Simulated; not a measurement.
PbI2: computed properties

These are results of DFT PBE+D3(BJ), scalar-relativistic, plane waves, PAW, not measurements.

Settings: cutoff 420 eV, Γ-centred mesh 14×14×14 on the computed 3-atom cell, Gaussian smearing of 0.10 eV; no spin polarisation.

The structure is relaxed at this level of theory with its symmetry kept, and needn't be the ground state of this composition.

Space group Cmmm (No. 65). a = 3.371 Å, b = 20.218 Å, c = 3.371 Å, α = 90.00°, β = 90.00°, γ = 90.00°
```json
{"atom": "Pb", "site": "2a", "symmetry": "mmm", "x": "0.0000", "y": "0.0000", "z": "0.0000"}
{"atom": "I", "site": "4i", "symmetry": "m2m", "x": "0.0000", "y": "0.8421", "z": "0.0000"}
```

| Property | Result |
| --- | --- |
| Space group | Cmmm (No. 65) |
| Volume per atom | 38.30 Å³ |
| Kohn–Sham band gap | none (metal) |
| Density of states at the Fermi level | 2.3 states/eV per cell |
| Orbital (Löwdin) character within 0.5 eV of the Fermi level | I 5p 74 %, Pb 6p 23 % |
| Bader charge by site (e) | Pb (1 in the cell) 0.33, I (2 in the cell) -0.16 |

Spin-orbit coupling is left out, which matters for the bands of heavy elements.

The cell was found from a structure generator's guess, not taken from experiment. Löwdin shares on free-atom orbitals overweight diffuse shells.

Wall time of the runs with 3 atoms in the input, where recorded: PBE+D3(BJ) single point, 3.8 min; PBE+D3(BJ) cell relaxation, 5.5 min. They ran on one thread of Arm Neoverse V2. This isn't a like-for-like benchmark. The hosts were shared with other jobs. The program was a development build.
